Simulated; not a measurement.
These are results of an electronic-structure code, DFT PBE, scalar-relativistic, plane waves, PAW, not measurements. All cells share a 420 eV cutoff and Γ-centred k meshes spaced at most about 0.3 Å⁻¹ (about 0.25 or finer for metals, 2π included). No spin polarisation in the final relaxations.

These are static total energies at zero pressure. All come from trial cells, and lower structures may exist.

Question: Order these relaxed structures of K₃Cd₂Os by energy, lowest first, with the energy over the lowest of them.
A.

```xyz
6
Lattice="5.1230 0.0000 0.0000 0.0000 5.1230 0.0000 0.0000 0.0000 11.1106" Properties=species:S:1:pos:R:3 pbc="T T T"
K     2.5615    2.5615    7.7182
K     2.5615    2.5615    3.2448
K     0.0000    0.0000    1.4035
Cd    0.0000    2.5615   10.2725
Cd    2.5615    0.0000   10.2725
Os    2.5615    2.5615   10.9746
```

B.

```xyz
6
Lattice="-2.5643 2.5643 10.0099 2.5643 -2.5643 10.0099 2.5643 2.5643 -10.0099" Properties=species:S:1:pos:R:3 pbc="T T T"
K     0.0000    0.0000    6.5287
K     0.0000    0.0000   13.2049
K     0.0000    0.0000    1.3267
Cd    0.0000    2.5643    9.0889
Cd    2.5643    0.0000    9.0889
Os    0.0000    0.0000    9.7955
```

Answer: B (0 meV/atom), A (18 meV/atom). Forms: B I4mm; A P4mm. Counting all near atoms (those within 1.25 times the shortest distance at each site; a plus sign parts nearer from farther groups; a slash parts the counts of unlike sites): B has K 1+4/4+8, Cd 2, Os 4+1; A has K 1+4/4+8, Cd 2, Os 4+1. Even the lowest lies +0.50 eV/atom against the elements.

Spin–orbit coupling, which can matter for Os, is left out. Cells relaxed within their symmetry can be saddle points. The I4mm cell of K3Cd2Os came from shaking the P4mm one. Some types were kept out of the candidates beforehand, so the set may lack a known form.

Time and hardware: of two of the runs behind this (PBE cell relaxation; inputs of 6 atoms), the shorter took 2.7 min of wall time and the longer 4.9 min, on one thread of Intel Xeon 6975P-C (Granite Rapids). Launch command: `dft run input.yaml --threads 1 --pin off --max-ram 2560MiB --backend cpu --events-out ev --progress --plain --runs-dir out`. The hosts were shared with other jobs. The program was a development build.
